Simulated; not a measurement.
Theory: DFT PBE, scalar-relativistic, plane waves, PAW. All cells share a 420 eV cutoff and Γ-centred k meshes spaced about 0.3 Å⁻¹ or finer (0.25 for metals, 2π included). No spin polarisation in the final relaxations.

All energies are static (0 K, no zero-point motion). All come from trial cells, and lower structures may exist.

Question: These unrelaxed guesses for Rb₃NbS₃ are each relaxed within their symmetry. Order them by the energy at which they end, lowest first.
A.

```cif
data_structure
_symmetry_space_group_name_H-M 'R3m:H'
_symmetry_Int_Tables_number 160
_cell_length_a 9.9459
_cell_length_b 9.9459
_cell_length_c 7.7404
_cell_angle_alpha 90.000
_cell_angle_beta 90.000
_cell_angle_gamma 120.000
_cell_volume 663.11
loop_
_atom_site_label
_atom_site_type_symbol
_atom_site_symmetry_multiplicity
_atom_site_Wyckoff_symbol
_atom_site_fract_x
_atom_site_fract_y
_atom_site_fract_z
_atom_site_occupancy
Rb1 Rb 9 b 0.12958 0.25916 0.43174 1
Nb1 Nb 3 a 0.00000 0.00000 0.99260 1
S1 S 9 b 0.74322 0.87161 0.83722 1
```

B.

```cif
data_structure
_symmetry_space_group_name_H-M 'P-62m'
_symmetry_Int_Tables_number 189
_cell_length_a 7.3061
_cell_length_b 7.3061
_cell_length_c 5.5485
_cell_angle_alpha 90.000
_cell_angle_beta 90.000
_cell_angle_gamma 120.000
_cell_volume 256.49
loop_
_atom_site_label
_atom_site_type_symbol
_atom_site_symmetry_multiplicity
_atom_site_Wyckoff_symbol
_atom_site_fract_x
_atom_site_fract_y
_atom_site_fract_z
_atom_site_occupancy
Rb1 Rb 3 f 0.27419 0.00000 0.00000 1
Nb1 Nb 1 b 0.00000 0.00000 0.50000 1
S1 S 3 g 0.48853 0.00000 0.50000 1
```

C.

```cif
data_structure
_symmetry_space_group_name_H-M 'P-62m'
_symmetry_Int_Tables_number 189
_cell_length_a 6.6262
_cell_length_b 6.6262
_cell_length_c 5.7155
_cell_angle_alpha 90.000
_cell_angle_beta 90.000
_cell_angle_gamma 120.000
_cell_volume 217.33
loop_
_atom_site_label
_atom_site_type_symbol
_atom_site_symmetry_multiplicity
_atom_site_Wyckoff_symbol
_atom_site_fract_x
_atom_site_fract_y
_atom_site_fract_z
_atom_site_occupancy
Rb1 Rb 3 g 0.38631 0.00000 0.50000 1
Nb1 Nb 1 b 0.00000 0.00000 0.50000 1
S1 S 3 f 0.36665 0.00000 0.00000 1
```

Answer: A (ends in R3m, 0 meV/atom), C (ends in P-62m, 48 meV/atom), B (ends in P-62m, 192 meV/atom).

Weakly bound directions are ill-defined at this level, which has no dispersion term (P-62m at 104.1 Å³/atom), and this can change margins and order among such cells. A magnetic state wasn't ruled out in cells without spin, among them P-62m at 29.5 Å³/atom. Cells relaxed within their symmetry can be saddle points. Some types were kept out of the candidates beforehand, so the set may lack a known form.

Time and hardware: 6 of the runs behind this (PBE cell relaxation; inputs of 7 atoms) took 18 s to 3.1 min of wall time each (median 51 s), on one thread of AMD EPYC 7R43 (Zen 3). Launch command: `dft run input.yaml --threads 1 --pin off --max-ram 2560MiB --backend cpu --events-out ev --progress --plain --runs-dir out`. The hosts were shared with other jobs. The program was a development build.
